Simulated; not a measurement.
# Ionic part of the dielectric constant of TlBr3, mode by mode

These are results of DFT PBE, scalar-relativistic, plane waves, PAW, not measurements. Settings: 420 eV plane-wave cutoff, Γ-centred 6×6×4 mesh, fixed occupations. No spin polarisation. Phonons by linear response, acoustic sum rule imposed.

Space group P-31m (No. 162), trigonal, a = 7.122 Å, c = 7.389 Å. Around Tl lie 6 Br at 2.81 Å; around Br lie 2 Tl at 2.81 Å.

It was reached by relaxing an invented guess, and it needn't be the stable form of this composition. Spin–orbit coupling is left out, which matters for heavy elements. Modes under 40 cm⁻¹ are poorly fixed. No dispersion correction is applied, so modes and constants that involve weak contacts between layers, chains or molecules come out too soft.

The primitive cell has V = 324.53 Å³ and ε∞,zz = 2.911. Each polar mode adds Δε = (4.92064×10⁷/V)·S/ν² along z, with S its oscillator strength in e²/amu, ν in cm⁻¹ and V in Å³.

Question: From these modes, find each Δε and ε0,zz.
```csv
ν (cm⁻¹),S_zz (e²/amu)
47.71,0.00038
154.34,0.04904
```

Answer:
```
ν (cm⁻¹)    Δε
   47.71  0.03
  154.34  0.31
```

The sum is 0.34, so ε0,zz = 3.25; the run's tensor has 3.25.

Question: Where do the longitudinal modes lie for a wave vector along z?

Answer: At 47.90, 162.41 cm⁻¹. The Lyddane–Sachs–Teller product Π(ν_LO/ν_TO)² = 1.12 agrees with ε0/ε∞ = 1.12.

Cost: the PBE phonon run behind this took 6.2 min (wall time) on 3 threads of Arm Neoverse V1, with a peak memory of 4 GiB. Launch command: `dft run input.yaml --threads 3 --pin off --max-ram 7680MiB --backend cpu --events-out ev --progress --plain --runs-dir out`. The host was shared with other jobs. The program was a development build.
